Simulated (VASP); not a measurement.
Wanted: the native input for a VASP 6.6.1 run.

- Task: relaxation of cell and atoms
- Functional: PBE
- Potentials or basis: VASP PAW PBE potentials, release 64 (Zn, Sn_d, N)
- Cutoff: 520 eV
- k mesh: 3 × 3 × 3
- Occupations: gaussian, width 0.15 eV
- Spin: no spin polarisation
- Further INCAR settings: PREC = Normal; LREAL = Auto; ALGO = Fast; EDIFF = 0.0001; IBRION = 2; EDIFFG = -0.08; NSW = 24; ISIF = 3

The structure of Zn2SnN2 lies in POSCAR:

```
Zn2SnN2
1.0
   -2.9796589100      2.9796589100      4.0026469600
    2.9796589100     -2.9796589100      4.0026469600
    2.9796589100      2.9796589100     -4.0026469600
Zn Sn N
4 2 4
Direct
    0.8720000000      0.3720000000      0.2440000000
    0.3720000000      0.1280000000      0.5000000000
    0.1280000000      0.6280000000      0.7560000000
    0.6280000000      0.8720000000      0.5000000000
    0.2500000000      0.2500000000      0.0000000000
    0.7500000000      0.7500000000      0.0000000000
    0.3330000000      0.8330000000      0.1659999900
    0.8330000000      0.6670000000      0.5000000000
    0.6670000000      0.1670000000      0.8340000100
    0.1670000000      0.3330000000      0.5000000000
```

The cell was built by a generator and needn't be a form met in nature.

The input as run:

INCAR

```
SYSTEM = Zn2SnN2
PREC = Normal ; ENCUT = 520
EDIFF = 1E-4 ; ISMEAR = 0
SIGMA = 0.15 ; LREAL = Auto
LASPH = .True. ; NELM = 60
ALGO = Fast ; ISIF = 3
LWAVE = .False. ; LCHARG = .False.
GGA = PE ; IBRION = 2
NSW = 24 ; EDIFFG = -0.08
```

KPOINTS

```
regular mesh
0
Gamma
  3 3 3
  0 0 0
```

Potentials or basis: VASP PAW PBE potentials, release 64 (Zn, Sn_d, N).

The run is started by

```bash
$ cat potpaw_PBE.64/Zn/POTCAR potpaw_PBE.64/Sn_d/POTCAR potpaw_PBE.64/N/POTCAR > POTCAR
$ mpirun -np 1 vasp_std > vasp.out
```

It gave:

```yaml
Relaxed_volume: 15.50 Å³/atom
Relaxed_cell: a = 5.866 Å, b = 5.866 Å, c = 5.866 Å, α = 111.02°, β = 111.02°, γ = 106.42°
Space_group_after_relaxing_to_0.05_Å: I4/mcm (No. 140)
Energy_gained_by_relaxing: 544.8 meV/atom
Ionic_steps: 20
Pressure_after_relaxing: 0.4 GPa
Largest_force_after_relaxing: 0.070 eV/Å
Band_gap_on_the_k_mesh: 0.65 eV, indirect (least direct gap 0.78 eV)
```

Caveat: the k mesh is coarse (spacing up to 0.50 Å⁻¹), so the values aren't converged; spin-orbit coupling is left out, which moves the levels of the heavy elements; an odd mesh through Γ misses points on the zone boundary, where band edges often lie; the relaxation stopped at a loose force limit of 0.08 eV/Å, so its end isn't a converged minimum.

Run time: 3.6 min on 1 thread of Intel(R) Xeon(R) 6975P-C (Granite Rapids), on a shared host, peak memory 0.22 GiB.
